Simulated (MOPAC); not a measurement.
# ZrS2 at PM7: moving one setting at a time

Aim: start from a run with usual settings and see what each changed setting does to the results.

Computed with MOPAC 23.2.5 (PM7, atoms fixed, no spin polarisation, unless a step's input says otherwise).

## (1) Starting point

The structure is trigonal, space group P-3m1 (No. 164). The conventional cell has a = 3.674 Å, b = 3.674 Å, c = 5.857 Å, α = 90.00°, β = 90.00°, γ = 120.00°. Zr (site symmetry -3m) has 6 S at 2.57 Å as nearest neighbours. S (site symmetry 3m) has 3 Zr at 2.57 Å as nearest neighbours.

Structure file:

```cif
data_structure
_symmetry_space_group_name_H-M 'P-3m1'
_symmetry_Int_Tables_number 164
_cell_length_a 3.6744
_cell_length_b 3.6744
_cell_length_c 5.8569
_cell_angle_alpha 90.000
_cell_angle_beta 90.000
_cell_angle_gamma 120.000
_cell_volume 68.48
loop_
_atom_site_label
_atom_site_type_symbol
_atom_site_symmetry_multiplicity
_atom_site_Wyckoff_symbol
_atom_site_fract_x
_atom_site_fract_y
_atom_site_fract_z
_atom_site_occupancy
Zr1 Zr 1 a 0.00000 0.00000 0.00000 1
S1 S 2 d 0.33333 0.66667 0.24623 1
```

The structure type (1T (CdI2) bulk) is imposed and need not be the compound's stable one.

## (2) The reference run

The gap of PM6 and PM7 is a difference of Hartree-Fock-like orbital energies, with no screening; it often comes out too large, and it hangs on the parameters.

run.mop reads:

```
PM7 1SCF GRADIENTS AUX(PRECISION=6) THREADS=1
crystal as a cluster of 3x3x2 conventional cells

Zr 0.000000 1 0.000000 1 0.000000 1
S -0.000000 1 2.121415 1 1.442148 1
S 1.837200 1 1.060708 1 4.414708 1
Zr 0.000000 1 0.000000 1 5.856856 1
S -0.000000 1 2.121415 1 7.299004 1
S 1.837200 1 1.060708 1 10.271564 1
Zr 9.185998 1 3.182123 1 0.000000 1
S -1.837200 1 5.303538 1 1.442148 1
S -0.000000 1 4.242831 1 4.414708 1
Zr 9.185998 1 3.182123 1 5.856856 1
S -1.837200 1 5.303538 1 7.299004 1
S -0.000000 1 4.242831 1 10.271564 1
Zr 7.348798 1 6.364246 1 0.000000 1
S -3.674399 1 8.485661 1 1.442148 1
S -1.837200 1 7.424954 1 4.414708 1
Zr 7.348798 1 6.364246 1 5.856856 1
S -3.674399 1 8.485661 1 7.299004 1
S -1.837200 1 7.424954 1 10.271564 1
Zr 3.674399 1 0.000000 1 0.000000 1
S 3.674399 1 2.121415 1 1.442148 1
S 5.511599 1 1.060708 1 4.414708 1
Zr 3.674399 1 0.000000 1 5.856856 1
S 3.674399 1 2.121415 1 7.299004 1
S 5.511599 1 1.060708 1 10.271564 1
Zr 1.837200 1 3.182123 1 0.000000 1
S 1.837200 1 5.303538 1 1.442148 1
S 3.674399 1 4.242831 1 4.414708 1
Zr 1.837200 1 3.182123 1 5.856856 1
S 1.837200 1 5.303538 1 7.299004 1
S 3.674399 1 4.242831 1 10.271564 1
Zr -0.000000 1 6.364246 1 0.000000 1
S -0.000000 1 8.485661 1 1.442148 1
S 1.837200 1 7.424954 1 4.414708 1
Zr -0.000000 1 6.364246 1 5.856856 1
S -0.000000 1 8.485661 1 7.299004 1
S 1.837200 1 7.424954 1 10.271564 1
Zr 7.348798 1 0.000000 1 0.000000 1
S 7.348798 1 2.121415 1 1.442148 1
S 9.185998 1 1.060708 1 4.414708 1
Zr 7.348798 1 0.000000 1 5.856856 1
S 7.348798 1 2.121415 1 7.299004 1
S 9.185998 1 1.060708 1 10.271564 1
Zr 5.511599 1 3.182123 1 0.000000 1
S 5.511599 1 5.303538 1 1.442148 1
S 7.348798 1 4.242831 1 4.414708 1
Zr 5.511599 1 3.182123 1 5.856856 1
S 5.511599 1 5.303538 1 7.299004 1
S 7.348798 1 4.242831 1 10.271564 1
Zr 3.674399 1 6.364246 1 0.000000 1
S 3.674399 1 8.485661 1 1.442148 1
S 5.511599 1 7.424954 1 4.414708 1
Zr 3.674399 1 6.364246 1 5.856856 1
S 3.674399 1 8.485661 1 7.299004 1
S 5.511599 1 7.424954 1 10.271564 1
Tv 11.023197 1 0.000000 1 0.000000 1
Tv -5.511599 1 9.546369 1 0.000000 1
Tv 0.000000 1 0.000000 1 11.713713 1
```

The run is started by

```sh
> mopac run.mop
```

Output (excerpt; [...] marks lines left out):

```text
[...]
           Empirical Formula: Zr18 S36  =    54 atoms
[...]
     SCF FIELD WAS ACHIEVED
[...]
                                                       MOPAC v23.2.5 Linux
          FINAL HEAT OF FORMATION =       3404.25749 KCAL/MOL =   14243.41334 KJ/MOL
          H.o.F. per unit cell    =        189.12542 KCAL, for 18 unit cells, unit cell = Zr1 S2
          GRADIENT NORM           =        764.51535          =       104.03736 PER ATOM
          IONIZATION POTENTIAL    =          3.268023 EV
          HOMO LUMO ENERGIES (EV) =         -3.268  1.989
          NO. OF FILLED LEVELS    =        144
          MOLECULAR WEIGHT        =       2796.1200         POINT GROUP:  C1
          VOLUME OF UNIT CELL     =       1232.652 CUBIC ANGSTROMS
          DENSITY                 =          3.767 GRAMS/CC
                              A   =         11.023 ANGSTROMS
                              B   =         11.023 ANGSTROMS
                              C   =         11.714 ANGSTROMS
[...]
                             CARTESIAN COORDINATES
   1   Zr        0.000000000     0.000000000     0.000000000
   2    S       -0.000000000     2.121415000     1.442148000
   3    S        1.837200000     1.060708000     4.414708000
   4   Zr        0.000000000     0.000000000     5.856856000
   5    S       -0.000000000     2.121415000     7.299004000
   6    S        1.837200000     1.060708000    10.271564000
   7   Zr        9.185998000     3.182123000     0.000000000
   8    S       -1.837200000     5.303538000     1.442148000
   9    S       -0.000000000     4.242831000     4.414708000
  10   Zr        9.185998000     3.182123000     5.856856000
  11    S       -1.837200000     5.303538000     7.299004000
  12    S       -0.000000000     4.242831000    10.271564000
  13   Zr        7.348798000     6.364246000     0.000000000
[...]
              NET ATOMIC CHARGES AND DIPOLE CONTRIBUTIONS
  ATOM NO.   TYPE          CHARGE      No. of ELECS.   s-Pop       p-Pop       d-Pop
    1         Zr           2.137807        1.8622     0.22226     0.06209     1.57785
    2          S          -1.068888        7.0689     1.90033     5.13173     0.03682
    3          S          -1.068875        7.0689     1.90033     5.13172     0.03682
    4         Zr           2.137830        1.8622     0.22224     0.06209     1.57784
    5          S          -1.068910        7.0689     1.90033     5.13175     0.03683
    6          S          -1.069025        7.0690     1.90034     5.13186     0.03682
    7         Zr           2.137818        1.8622     0.22225     0.06209     1.57784
    8          S          -1.068938        7.0689     1.90034     5.13178     0.03682
    9          S          -1.068911        7.0689     1.90033     5.13175     0.03682
   10         Zr           2.137831        1.8622     0.22224     0.06209     1.57784
   11          S          -1.068915        7.0689     1.90033     5.13176     0.03682
   12          S          -1.068836        7.0688     1.90033     5.13168     0.03682
[...]
 * JOB ENDED NORMALLY *
[...]
```

Wall time 76 s (1 thread of Arm Neoverse N1, shared host); peak memory 0.078 GiB.

Gap 5.26 eV. The 54 atoms of the cluster fold only a few k-points onto the zone centre, so gap and energy may not be converged in the cluster's size. The state is unphysical (a heat of formation of +63 kcal/mol an atom), so these numbers say nothing of the crystal.

## (3) Change: CUTOFP = 40

Edit run.mop of step 2 so:

```diff
@@ -1,2 +1,2 @@
-PM7 1SCF GRADIENTS AUX(PRECISION=6) THREADS=1
+PM7 1SCF CUTOFP=40 GRADIENTS AUX(PRECISION=6) THREADS=1
 crystal as a cluster of 3x3x2 conventional cells
```

The run is started by

```sh
> mopac run.mop
```

Output:

```text
[... start of the log left out ...]
    46        Zr          5.5116      3.1821      5.8569
    47         S          5.5116      5.3035      7.2990
    48         S          7.3488      4.2428     10.2716
    49        Zr          3.6744      6.3642      0.0000
    50         S          3.6744      8.4857      1.4421
    51         S          5.5116      7.4250      4.4147
    52        Zr          3.6744      6.3642      5.8569
    53         S          3.6744      8.4857      7.2990
    54         S          5.5116      7.4250     10.2716

 General Reference for PM7:
 "Optimization of Parameters for Semiempirical Methods VI: More Modifications to the
 NDDO Approximations and Re-optimization of Parameters", J. J. P. Stewart, J. Mol. Mod., 1:32, 19 (2013)

           Empirical Formula: Zr18 S36  =    54 atoms

          Excessive size of lattice vector summation
          To avoid this problem, pack atoms more tightly in the central unit cell (try MAKPOL)
          To over-ride this safety check, add keyword 'GEO-OK'

 ******************************************************************************
 *                                                                            *
 *     Error and normal termination messages reported in this calculation     *
 *                                                                            *
 * Excessive size of lattice vector summation                                 *
 * JOB ENDED NORMALLY                                                         *
 *                                                                            *
 ******************************************************************************

 TOTAL JOB TIME:             0.01 SECONDS

 == MOPAC DONE ==
```

Wall time 0.07 s (1 thread of Arm Neoverse N1, shared host); peak memory 0.013 GiB.

The program refused the job: «Excessive size of lattice vector summation».

## (4) Change: method = PM6-D3H4

Edit run.mop of step 3 so:

```diff
@@ -1,2 +1,2 @@
-PM7 1SCF CUTOFP=40 GRADIENTS AUX(PRECISION=6) THREADS=1
+PM6-D3H4 1SCF GRADIENTS AUX(PRECISION=6) THREADS=1
 crystal as a cluster of 3x3x2 conventional cells
```

The run is started by

```sh
> mopac run.mop
```

Output:

```text
[... start of the log left out ...]
    35         S         -0.0000      8.4857      7.2990
    36         S          1.8372      7.4250     10.2716
    37        Zr          7.3488      0.0000      0.0000
    38         S          7.3488      2.1214      1.4421
    39         S          9.1860      1.0607      4.4147
    40        Zr          7.3488      0.0000      5.8569
    41         S          7.3488      2.1214      7.2990
    42         S          9.1860      1.0607     10.2716
    43        Zr          5.5116      3.1821      0.0000
    44         S          5.5116      5.3035      1.4421
    45         S          7.3488      4.2428      4.4147
    46        Zr          5.5116      3.1821      5.8569
    47         S          5.5116      5.3035      7.2990
    48         S          7.3488      4.2428     10.2716
    49        Zr          3.6744      6.3642      0.0000
    50         S          3.6744      8.4857      1.4421
    51         S          5.5116      7.4250      4.4147
    52        Zr          3.6744      6.3642      5.8569
    53         S          3.6744      8.4857      7.2990
    54         S          5.5116      7.4250     10.2716

 General Reference for PM6:
 "Optimization of Parameters for Semiempirical Methods V: Modification of NDDO Approximations
 and Application to 70 Elements", J. J. P. Stewart, J. Mol. Mod., 13, 1173-1213 (2007)

           Empirical Formula: Zr18 S36  =    54 atoms

      RHF CALCULATION, NO. OF DOUBLY OCCUPIED LEVELS = 144

 ALL CONVERGERS ARE NOW FORCED ON
 SHIFT=10, PULAY ON, CAMP-KING ON
 AND ITERATION COUNTER RESET
```

Wall time 5 min (1 thread of Arm Neoverse N1, shared host).

The run met its time limit.

## (5) Change: method = MNDO

Edit run.mop of step 4 so:

```diff
@@ -1,2 +1,2 @@
-PM6-D3H4 1SCF GRADIENTS AUX(PRECISION=6) THREADS=1
+MNDO 1SCF GRADIENTS AUX(PRECISION=6) THREADS=1
 crystal as a cluster of 3x3x2 conventional cells
```

The run is started by

```sh
> mopac run.mop
```

Output:

```text
[... start of the log left out ...]
    46        Zr          5.5116      3.1821      5.8569
    47         S          5.5116      5.3035      7.2990
    48         S          7.3488      4.2428     10.2716
    49        Zr          3.6744      6.3642      0.0000
    50         S          3.6744      8.4857      1.4421
    51         S          5.5116      7.4250      4.4147
    52        Zr          3.6744      6.3642      5.8569
    53         S          3.6744      8.4857      7.2990
    54         S          5.5116      7.4250     10.2716

  S: (MNDO): M.J.S.DEWAR, C.H. REYNOLDS, J. COMP. CHEM. 7, 140-143 (1986)
 DATA ARE NOT AVAILABLE FOR ELEMENT NO. 40

          SOME ELEMENTS HAVE BEEN SPECIFIED FOR WHICH
          NO PARAMETERS ARE AVAILABLE.  CALCULATION STOPPED.

          Parameters for some elements are missing

           Empirical Formula: Zr18 S36  =    54 atoms

 ******************************************************************************
 *                                                                            *
 *     Error and normal termination messages reported in this calculation     *
 *                                                                            *
 * Parameters for some elements are missing                                   *
 * JOB ENDED NORMALLY                                                         *
 *                                                                            *
 ******************************************************************************

 TOTAL JOB TIME:             0.01 SECONDS

 == MOPAC DONE ==
```

Wall time 0.07 s (1 thread of Arm Neoverse N1, shared host); peak memory 0.013 GiB.

The program refused the job: «Parameters for some elements are missing».

## (6) Change: method = AM1

Edit run.mop of step 5 so:

```diff
@@ -1,2 +1,2 @@
-MNDO 1SCF GRADIENTS AUX(PRECISION=6) THREADS=1
+AM1 1SCF GRADIENTS AUX(PRECISION=6) THREADS=1
 crystal as a cluster of 3x3x2 conventional cells
```

The run is started by

```sh
> mopac run.mop
```

Output:

```text
[... start of the log left out ...]
    46        Zr          5.5116      3.1821      5.8569
    47         S          5.5116      5.3035      7.2990
    48         S          7.3488      4.2428     10.2716
    49        Zr          3.6744      6.3642      0.0000
    50         S          3.6744      8.4857      1.4421
    51         S          5.5116      7.4250      4.4147
    52        Zr          3.6744      6.3642      5.8569
    53         S          3.6744      8.4857      7.2990
    54         S          5.5116      7.4250     10.2716

  S: (AM1): M.J.S. DEWAR, Y-C YUAN, INORGANIC CHEMISTRY, 29, 3881:3890,  (1990)
 DATA ARE NOT AVAILABLE FOR ELEMENT NO. 40

          SOME ELEMENTS HAVE BEEN SPECIFIED FOR WHICH
          NO PARAMETERS ARE AVAILABLE.  CALCULATION STOPPED.

          Parameters for some elements are missing

           Empirical Formula: Zr18 S36  =    54 atoms

 ******************************************************************************
 *                                                                            *
 *     Error and normal termination messages reported in this calculation     *
 *                                                                            *
 * Parameters for some elements are missing                                   *
 * JOB ENDED NORMALLY                                                         *
 *                                                                            *
 ******************************************************************************

 TOTAL JOB TIME:             0.01 SECONDS

 == MOPAC DONE ==
```

Run time: 0.07 s. Hardware: 1 thread of Arm Neoverse N1, shared host; peak memory 0.013 GiB.

The program refused the job: «Parameters for some elements are missing».

## (7) Change: CHARGE = 2

Edit run.mop of step 6 so:

```diff
@@ -1,2 +1,2 @@
-AM1 1SCF GRADIENTS AUX(PRECISION=6) THREADS=1
+PM7 1SCF CHARGE=2 GRADIENTS AUX(PRECISION=6) THREADS=1
 crystal as a cluster of 3x3x2 conventional cells
```

The run is started by

```sh
> mopac run.mop
```

Output:

```text
[... start of the log left out ...]
                              PM7 CALCULATION RESULTS

 *******************************************************************************
 *  PM7        - The PM7 Hamiltonian to be used
 *
 *
 *
 *                 CHARGE ON SYSTEM = +2
 *
 *
 *

          INFINITE SYSTEMS MUST HAVE A ZERO CHARGE ON THE UNIT CELL

          Unit cell has a charge. Correct fault and re-submit
 *
 *  Errors detected in keywords.  Job stopped here to avoid wasting time.
 *
 *******************************************************************************

 ******************************************************************************
 *                                                                            *
 *     Error and normal termination messages reported in this calculation     *
 *                                                                            *
 * Unit cell has a charge. Correct fault and re-submit                        *
 * JOB ENDED NORMALLY                                                         *
 *                                                                            *
 ******************************************************************************

 TOTAL JOB TIME:             0.00 SECONDS

 == MOPAC DONE ==
```

Wall time 0.06 s (1 thread of Arm Neoverse N1, shared host); peak memory 0.013 GiB.

The program refused the job: «Unit cell has a charge. Correct fault and re-submit».

## (8) Change: cluster = 1x1x1

run.mop reads:

```
PM7 1SCF GRADIENTS AUX(PRECISION=6) THREADS=1
crystal as a cluster of 1x1x1 conventional cells

Zr 0.000000 1 0.000000 1 0.000000 1
S -0.000000 1 2.121415 1 1.442148 1
S 1.837200 1 1.060708 1 4.414708 1
Tv 3.674399 1 0.000000 1 0.000000 1
Tv -1.837200 1 3.182123 1 0.000000 1
Tv 0.000000 1 0.000000 1 5.856856 1
```

The run is started by

```sh
> mopac run.mop
```

Output:

```text
[... start of the log left out ...]
     1        Zr          0.0000      0.0000      0.0000
     2         S         -0.0000      2.1214      1.4421
     3         S          1.8372      1.0607      4.4147

 General Reference for PM7:
 "Optimization of Parameters for Semiempirical Methods VI: More Modifications to the
 NDDO Approximations and Re-optimization of Parameters", J. J. P. Stewart, J. Mol. Mod., 1:32, 19 (2013)

           Empirical Formula: Zr S2  =     3 atoms

          Translation vector length 1:    3.674 Angstroms
          Translation vector length 2:    3.674 Angstroms
          Translation vector length 3:    5.857 Angstroms

          Distance between faces 2 and 3 is unreasonably small: 3.182 Angstroms, min: 4.000
          Distance between faces 1 and 3 is unreasonably small: 3.182 Angstroms, min: 4.000

          One or more translation vectors are unreasonably small
          To over-ride this safety check, add keyword 'GEO-OK'

 ******************************************************************************
 *                                                                            *
 *     Error and normal termination messages reported in this calculation     *
 *                                                                            *
 * One or more translation vectors are unreasonably small                     *
 * JOB ENDED NORMALLY                                                         *
 *                                                                            *
 ******************************************************************************

 TOTAL JOB TIME:             0.01 SECONDS

 == MOPAC DONE ==
```

It took 0.06 s on 1 thread of Arm Neoverse N1, shared host; peak memory 0.013 GiB.

The program refused the job.

## (9) Change: cluster = 4x4x3

run.mop reads:

```
PM7 1SCF GRADIENTS AUX(PRECISION=6) THREADS=1
crystal as a cluster of 4x4x3 conventional cells

Zr 0.000000 1 0.000000 1 0.000000 1
S -0.000000 1 2.121415 1 1.442148 1
S 1.837200 1 1.060708 1 4.414708 1
Zr 0.000000 1 0.000000 1 5.856856 1
S -0.000000 1 2.121415 1 7.299004 1
S 1.837200 1 1.060708 1 10.271564 1
Zr 0.000000 1 0.000000 1 11.713713 1
S -0.000000 1 2.121415 1 13.155861 1
S 1.837200 1 1.060708 1 16.128421 1
Zr -1.837200 1 3.182123 1 0.000000 1
[... 133 more atoms ...]
S 7.348798 1 10.607077 1 16.128421 1
Tv 14.697596 1 0.000000 1 0.000000 1
Tv -7.348798 1 12.728492 1 0.000000 1
Tv 0.000000 1 0.000000 1 17.570569 1
```

The run is started by

```sh
> mopac run.mop
```

Output:

```text
[... start of the log left out ...]
   121        Zr          9.1860      3.1821      5.8569
   122         S          9.1860      5.3035      7.2990
   123         S         11.0232      4.2428     10.2716
   124        Zr          9.1860      3.1821     11.7137
   125         S          9.1860      5.3035     13.1559
   126         S         11.0232      4.2428     16.1284
   127        Zr          7.3488      6.3642      0.0000
   128         S          7.3488      8.4857      1.4421
   129         S          9.1860      7.4250      4.4147
   130        Zr          7.3488      6.3642      5.8569
   131         S          7.3488      8.4857      7.2990
   132         S          9.1860      7.4250     10.2716
   133        Zr          7.3488      6.3642     11.7137
   134         S          7.3488      8.4857     13.1559
   135         S          9.1860      7.4250     16.1284
   136        Zr          5.5116      9.5464      0.0000
   137         S          5.5116     11.6678      1.4421
   138         S          7.3488     10.6071      4.4147
   139        Zr          5.5116      9.5464      5.8569
   140         S          5.5116     11.6678      7.2990
   141         S          7.3488     10.6071     10.2716
   142        Zr          5.5116      9.5464     11.7137
   143         S          5.5116     11.6678     13.1559
   144         S          7.3488     10.6071     16.1284

 General Reference for PM7:
 "Optimization of Parameters for Semiempirical Methods VI: More Modifications to the
 NDDO Approximations and Re-optimization of Parameters", J. J. P. Stewart, J. Mol. Mod., 1:32, 19 (2013)

           Empirical Formula: Zr48 S96  =   144 atoms

      RHF CALCULATION, NO. OF DOUBLY OCCUPIED LEVELS = 384
```

It took 5 min on 1 thread of Arm Neoverse N1, shared host.

The run met its time limit.

## (10) Results

| change | ends | gap (eV) | energy (meV/atom) | pressure (GPa) | time |
| --- | --- | --- | --- | --- | --- |
| none | converged | 5.26 | 0 | – | 76 s |
| CUTOFP = 40 | refused | – | – | – | 0.07 s |
| method = PM6-D3H4 | time limit | – | – | – | 5 min |
| method = MNDO | refused | – | – | – | 0.07 s |
| method = AM1 | refused | – | – | – | 0.07 s |
| CHARGE = 2 | refused | – | – | – | 0.06 s |
| cluster = 1x1x1 | refused | – | – | – | 0.06 s |
| cluster = 4x4x3 | time limit | – | – | – | 5 min |

The first row holds values, the others changes from it. Keys are the program's: temperature in eV (tblite) or K (CP2K), cutoffs in Ry, CUTOFP in Å. 7 of the 7 changes gave no result. The reference state itself is unphysical, so no row gives a property of the crystal; the table shows only how the method answers to its settings.
